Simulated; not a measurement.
**Which starts lead to the lowest TiMo4 cell?**

Computed with DFT PBE, scalar-relativistic, plane waves, PAW. The screen uses 420 eV, coarse Γ-centred meshes (up to 0.6 Å⁻¹ on the start cell), Gaussian smearing of 0.2 eV, tolerances of 0.08 eV/Å and 0.8 GPa and 16 steps at most, with the symmetry of each start kept. No spin polarisation. Energies are free energies per atom, good to about 0.1 eV/atom between metallic cells, end volumes are rough, and groups of ends are read at 0.1 Å.

The candidates are structure types from databases with the species swapped, cells proposed by chemical analogy and random cells on Wyckoff sites, with guessed sizes.

```csv
#,made from,sites,V start (Å³/atom)
1,proposed by analogy (C2/m),"Ti 2a; Mo 4i, 4i",16.4
2,proposed by analogy (I4/m),Ti 2a; Mo 8h,16.4
3,random sites (Pm-3m),"Ti 1a; Mo 3c, 1b",18.2
4,random sites (P6/mmm),"Ti 1b; Mo 3g, 1a",18.2
5,EuGa4 cell (I4/mmm),"Ti 2a; Mo 4d, 4e",17.2
6,Ni4N cell (Pm-3m),"Ti 1b; Mo 1a, 3c",17.5
7,NiHg4 cell (Im-3m),Ti 2a; Mo 8c,16.5
8,proposed by analogy (I4/mmm),"Ti 2a; Mo 4e, 4e",16.4
9,random sites (Pm-3m),"Ti 1a; Mo 1b, 3d",16.8
10,proposed by analogy (R-3m),"Ti 3a; Mo 6c, 6c",16.4
11,random sites (Pm-3m),"Ti 1b; Mo 3d, 1a",20.6
12,FeCl4 cell (Cmmm),"Ti 2c; Mo 4j, 4g",16.9
13,random sites (P6/mmm),Ti 1b; Mo 4h,18.6
14,proposed by analogy (Fmmm),"Ti 4a; Mo 8i, 8i",16.4
15,random sites (F-43m),Ti 4a; Mo 16e,17.7
16,PbF4 cell (I4/mmm),"Ti 2a; Mo 4e, 4c",16.2
17,random sites (P6/mmm),"Ti 1a; Mo 3f, 1b",18.3
```

Problem. What does the screen give?

Solution. The lowest end has space group I4/mmm (No. 139) and 15.8 Å³/atom; only candidate 8 reaches it. The lowest start before relaxing, candidate 2, ends close behind. 4 other ends lie within 0.1 eV/atom of it, so the top isn't resolved yet.

| # | E start (eV/atom) | E end (eV/atom) | end group | V end (Å³/atom) | finished | same end as |
| --- | --- | --- | --- | --- | --- | --- |
| 8 | 0.03 | 0.00 | I4/mmm | 15.8 | yes | - |
| 2 | 0.03 | 0.00 | I4/m | 15.8 | yes | - |
| 10 | 0.04 | 0.01 | R-3m | 15.8 | yes | - |
| 1 | 0.04 | 0.02 | C2/m | 15.8 | yes | - |
| 14 | 0.07 | 0.06 | Fmmm | 15.9 | yes | - |
| 13 | 1.13 | 0.75 | P6/mmm | 18.2 | yes | - |
| 5 | 0.91 | 0.83 | I4/mmm | 18.6 | yes | - |
| 12 | 3.08 | 0.95 | Cmmm | 17.4 | yes | - |
| 15 | 3.03 | 1.08 | F-43m | 20.1 | yes | - |
| 16 | 1.96 | 1.10 | I4/mmm | 17.5 | yes | - |
| 7 | 1.62 | 1.50 | Im-3m | 18.6 | yes | - |
| 6 | 1.67 | 1.67 | Pm-3m | 18.0 | yes | - |
| 9 | 1.71 | 1.67 | Pm-3m | 18.0 | yes | 6 |
| 3 | 1.79 | 1.68 | Pm-3m | 20.3 | yes | - |
| 11 | 1.68 | 1.68 | Pm-3m | 20.1 | yes | 3 |
| 4 | 2.74 | 1.86 | P6/mmm | 21.1 | yes | - |
| 17 | 3.04 | 1.90 | P6/mmm | 21.7 | yes | 4 |

Energies count from the lowest end; groups are read at 0.1 Å. Ends are matched loosely, so a merged end can be a slightly distorted copy, and ends listed apart can be strained forms of one structure.

The runs shown took about 7.1 CPU minutes on Arm Neoverse V2, a shared host. Some candidate types were left out of the draw beforehand, so a known form may be missing.
